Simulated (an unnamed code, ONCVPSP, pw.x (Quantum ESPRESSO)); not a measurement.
pw.x on bcc Ta: one setting changed

Potential: optimised norm-conserving Vanderbilt (ONCV), ONCVPSP 4.0.1.1 (patched build), PBE; core [Kr] 4d10 4f14, reference 5s2 5p6 5d3 6s1.75 6p0.25; waves: 5s+6s: rc 1.75 bohr, ncon 4, nbas 7, qcut 5.5 1/bohr, 2 projectors; 5p+6p: rc 1.90 bohr, ncon 4, nbas 7, qcut 8.8 1/bohr, 2 projectors; 5d: rc 1.85 bohr, ncon 4, nbas 8, qcut 5.7 1/bohr, 2 projectors, debl 0.6 Ha; local part: polynomial inside 1.20 bohr (lpopt 5, dvloc0 6 Ha); core correction: Teter function fitted to the true core (icmod 2), fcfact 0.94.

The reference run (k-mesh 14³, cutoffs 80/320 Ry, Fermi–Dirac 0.01 Ry, mixing_beta 0.4, conv_thr 1e-9, no spin) gives -0.65 GPa at 18.192 Å³/atom, where all-electron LAPW gives 1.22 GPa. This run, with its own iteration cap, changes degauss to 1e-05, a wrong or extreme entry chosen on purpose.

```
&control
  calculation='scf', prefix='x', pseudo_dir='./', outdir='./tmp', tstress=.true., disk_io='none'
/
&system
  ibrav=0, nat=1, ntyp=1, ecutwfc=80, ecutrho=320, nbnd=14,
  occupations='smearing', smearing='fd', degauss=1e-05
/
&electrons
  conv_thr=1e-09, mixing_beta=0.4, electron_maxstep=70
/
ATOMIC_SPECIES
Ta 1.0 Ta.UPF
CELL_PARAMETERS angstrom
  -1.65681297 1.65681297 1.65681297
  1.65681297 -1.65681297 1.65681297
  1.65681297 1.65681297 -1.65681297
ATOMIC_POSITIONS crystal
Ta 0.0000 0.0000 0.0000
K_POINTS automatic
14 14 14 0 0 0
```

```bash
pw.x < Ta.scf.in > Ta.scf.out
```

Task: How does the run end?

Result: It converges in 7 iterations; the free energy moves by +35.6 meV/atom and the pressure by -0.31 GPa. With next to no smearing the run approaches the zero-width result on this mesh, which converges more slowly with k-points.

```
Message from routine setup:
     using ibrav=0 with symmetry is DISCOURAGED, use correct ibrav instead
     lattice parameter (alat)  =       5.4229  a.u.
     unit-cell volume          =     122.7657 (a.u.)^3
     number of electrons       =        13.00
     number of Kohn-Sham states=           14
     kinetic-energy cutoff     =      80.0000  Ry
     charge density cutoff     =     320.0000  Ry
     scf convergence threshold =      1.0E-09
     Exchange-correlation= PBE
     number of k points=   104  Fermi-Dirac smearing, width (Ry)=  0.0000
     iteration #  1     ecut=    80.00 Ry     beta= 0.40
     total energy              =    -149.46294602 Ry
     estimated scf accuracy    <       0.03173029 Ry
     iteration #  2     ecut=    80.00 Ry     beta= 0.40
     total energy              =    -149.46294513 Ry
     estimated scf accuracy    <       0.00517915 Ry
     iteration #  3     ecut=    80.00 Ry     beta= 0.40
     total energy              =    -149.46370500 Ry
     estimated scf accuracy    <       0.00022957 Ry
     iteration #  4     ecut=    80.00 Ry     beta= 0.40
     total energy              =    -149.46371724 Ry
     estimated scf accuracy    <       0.00000647 Ry
     iteration #  5     ecut=    80.00 Ry     beta= 0.40
     total energy              =    -149.46371897 Ry
     estimated scf accuracy    <       0.00000213 Ry
     iteration #  6     ecut=    80.00 Ry     beta= 0.40
     total energy              =    -149.46371942 Ry
     estimated scf accuracy    <          7.0E-09 Ry
     iteration #  7     ecut=    80.00 Ry     beta= 0.40
     the Fermi energy is    18.1321 ev
!    total energy              =    -149.46371942 Ry
     estimated scf accuracy    <          7.7E-10 Ry
     smearing contrib. (-TS)   =      -0.00000024 Ry
     The total energy is F=E-TS. E is the sum of the following terms:
     one-electron contribution =     -16.78601244 Ry
     hartree contribution      =      14.97576236 Ry
     xc contribution           =     -49.43474869 Ry
     ewald contribution        =     -98.21872040 Ry
     convergence has been achieved in   7 iterations
          total   stress  (Ry/bohr**3)                   (kbar)     P=       -9.68
     Message from routine punch:
     Nothing written, as per user request (disk_io='none')
```

The run took about 13 s on one core of a shared host (Intel(R) Xeon(R) 6975P-C, 192 threads, 1512 GiB, load 96).

The version of Quantum ESPRESSO was 7.5.
